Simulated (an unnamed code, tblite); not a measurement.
Si$_{2}$HF: GFN2-xTB, run from Python

These are simulated results from tblite 0.8.0, not measurements. The cell was built from a prototype and was relaxed with r2SCAN in plane waves (unnamed code). It may be hypothetical. It is a single sheet, repeated along a and b, with vacuum along c. All runs are without spin polarisation.

The sheet's in-plane cell has a = 3.893 Å, b = 3.893 Å (γ = 120.0°), and its outermost atoms lie 3.81 Å apart along the normal. Si is surrounded by 1 H at 1.49 Å and 3 Si at 2.36 Å; Si is surrounded by 1 F at 1.60 Å and 3 Si at 2.36 Å; H is surrounded by 1 Si at 1.49 Å and 6 H at 3.89 Å; F is surrounded by 1 Si at 1.60 Å.

tblite solves periodic systems at the zone centre alone, so the script builds a cluster of 3×3×1 conventional cells (36 atoms), which folds in a coarse mesh of k points.

Input script:

```python
import json
from ase import Atoms
from ase.build import make_supercell
from ase.units import Bohr, GPa, Hartree
from tblite.interface import Calculator

atoms = Atoms(['Si', 'Si', 'H', 'F'],
              cell=[[3.893304, 0.0, 0.0], [-1.946652, 3.3717, 0.0], [0.0, 0.0, 31.0516]],
              scaled_positions=[[0.333333, 0.666667, 0.333571], [0.666667, 0.333333, 0.310687], [0.333333, 0.666667, 0.381689], [0.666667, 0.333333, 0.259018]],
              pbc=True)
cluster = make_supercell(atoms, [[3, 0, 0], [0, 3, 0], [0, 0, 1]])
calc = Calculator('GFN2-xTB', cluster.numbers, cluster.positions / Bohr, lattice=cluster.cell[:] / Bohr, periodic=cluster.pbc)
calc.set('temperature', 0.02 / Hartree)
calc.set('max-iter', 150)
res = calc.singlepoint()
levels = res.get('orbital-energies') * Hartree
nv = round(res.get('orbital-occupations').sum() / 2)
cells = len(cluster) // len(atoms)
out = {'energy_per_cell': res.get('energy') * Hartree / cells, 'homo': levels[nv - 1], 'lumo': levels[nv],
       'stress': (-res.get('virial') * Hartree / cluster.get_volume() / GPa).tolist(), 'charges': res.get('charges')[:len(atoms)].tolist(), 'electrons': 2 * nv / cells}
json.dump(out, open('results.json', 'w'))
for key, value in out.items():
    print(key, value)
```

Command: `python run.py`.

Output:

```
------------------------------------------------------------
  cycle        total energy    energy error   density error
------------------------------------------------------------
      1     -78.12208408918  -7.8434132E+01   2.9999863E-01
      2     -78.58367532339  -4.6159123E-01   9.5070795E-02
      3     -78.59276841263  -9.0930892E-03   7.0479656E-02
      4     -78.57797119876   1.4797214E-02   3.3305045E-02
      5     -78.59915365019  -2.1182451E-02   3.0281659E-02
      6     -78.59974728580  -5.9363561E-04   1.7545754E-02
      7     -78.60250524205  -2.7579562E-03   4.0887506E-03
      8     -78.60259044194  -8.5199896E-05   1.5597971E-03
      9     -78.60260312982  -1.2687878E-05   8.8073380E-04
     10     -78.60260332412  -1.9429866E-07   2.9777779E-04
     11     -78.60260501165  -1.6875329E-06   2.6355560E-05
     12     -78.60260502385  -1.2197759E-08   1.9594850E-05
------------------------------------------------------------

energy_per_cell -237.65398086943202
homo -8.974839256640225
lumo -7.188727426255213
stress [[0.2677915560880774, 8.98549757215586e-06, 1.090835254663459e-05], [8.985497572107905e-06, 0.267802685656704, -6.438269567859485e-06], [1.0908352546711074e-05, -6.438269567861739e-06, -0.13042178556367653]]
charges [0.19920063278290595, 0.30718419811040326, -0.2099750714276556, -0.296412645002049]
electrons 16.0
```

The cycle table is in hartree for the whole cluster, and the lines after it are in eV (the energy for one cell). The printed stress is in GPa and positive in compression, and the pressure is its mean diagonal, here averaged over the vacuum too.

GFN2-xTB gives a gap of 1.79 eV. On the same cell, plane-wave PBE (unnamed code, 12×12×1 k points and the special points) gives a gap of 1.64 eV and r2SCAN a gap of 1.90 eV; on shared hosts these took about 14 and 34 core-seconds on the 4-atom cell. Semilocal gaps usually lie below measured ones. xTB was fitted to molecules, so gaps, charges and pressures of solids can be far off, and the gap also depends on the size of the cluster.

xTB was fitted mostly to molecules, and a small cluster samples few k points, so gaps, pressures and kinks along a curve can be far from a solid's.
